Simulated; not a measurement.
## SrTe (rocksalt) under strain

SrTe in the rocksalt structure, relaxed with r2SCAN. It is cubic, Fm-3m (No. 225); conventional cell a = 6.706 Å, 37.69 Å³ an atom. Sr is surrounded by 6 Te at 3.35 Å; Te is surrounded by 6 Sr at 3.35 Å.

The axes x, y and z are those of this cell:
```
CELL_PARAMETERS angstrom
0.00000 3.35276 3.35276
3.35276 0.00000 3.35276
3.35276 3.35276 0.00000
ATOMIC_POSITIONS crystal
Sr 0.00000 0.00000 0.00000
Te 0.50000 0.50000 0.50000
```

Unstrained: The PBE gap is indirect, 1.769 eV (Γ to X), below the direct gap of 2.491 eV at X. With r2SCAN the valence top lies at Γ and the conduction bottom at X, 2.170 eV higher; the smallest vertical gap, at X, is 2.908 eV. HSE06 gives an indirect gap of 2.492 eV, from Γ to X; the least direct gap is 3.295 eV at X. Meshes: PBE 6×6×6, r2SCAN 6×6×6, HSE06 4×4×4. Strains are changes of length per length. After each strain the atoms were relaxed again with r2SCAN within the symmetry that the strain leaves, so tilts or polar shifts that break it weren't tested; points keep the names that they have in the unstrained zone. Spin-unpolarised throughout; all numbers are computed.

Changes of the least gap in eV (an overlap counts as a negative gap):

| strain | volume change (%) | space group | PBE | r2SCAN | HSE06 | energy rise, r2SCAN (meV/atom) |
| --- | --- | --- | --- | --- | --- | --- |
| epitaxial +2.69 % in the xy plane, free normal strain -0.75 % | +4.7 | I4/mmm | +0.085 | +0.080 | +0.095 | 13.8 |
| uniaxial +3.28 % along [111] | +3.3 | R-3m | +0.019 | +0.017 | +0.019 | 6.9 |
| isotropic -3.07 % on every length | -8.9 | Fm-3m | -0.255 | -0.254 | -0.269 | 38.9 |

Epitaxial +2.69 % in the xy plane, free normal strain -0.75 %. HSE06: the gap goes from 2.492 to 2.587 eV (+0.095 eV); with r2SCAN the top three valence levels at Γ, degenerate before, become 1+2 from the top over 21 meV. Stress change with r2SCAN, compression positive: xx -2.04, yy -2.04, zz +0.03 GPa.

Uniaxial +3.28 % along [111], other directions held. HSE06: the gap goes from 2.492 to 2.511 eV (+0.019 eV); with r2SCAN the top three valence levels at Γ, degenerate before, become 2+1 from the top over 160 meV. Stress change with r2SCAN, compression positive: xx -1.07, yy -1.07, zz -1.07, xy -0.37, xz -0.37, yz -0.37 GPa.

Isotropic -3.07 % on every length. HSE06: the gap goes from 2.492 to 2.223 eV (-0.269 eV). Stress change with r2SCAN, compression positive: xx +3.99, yy +3.99, zz +3.99 GPa. For HSE06, dE_g/d ln V = 2.9 eV over this step.

No spin-orbit coupling is included; it can move band edges with weight on the heavy atoms by tenths of an eV.

The meshes of the hybrids are coarse, so their gaps aren't converged to the digits shown.

The splittings at Γ are without spin-orbit coupling, which regroups them where it is of like size or larger.

Wall-clock times with 2 atoms in the input: PBE single point (4 runs), 0.55 to 1.1 s each; r2SCAN single point (4 runs), 1.2 to 2.9 s each; HSE06 single point (4 runs), 10 to 28 s each. They ran on 2 to 4 threads of Arm Neoverse V1 (where recorded). Launch command of the longest: `dft run input.yaml --threads 2 --pin off --max-ram 2211MiB --backend cpu --events-out ev --progress --plain --runs-dir out`. Each time covers all that its run computed. Some hosts were shared with other jobs. The program was a development build.
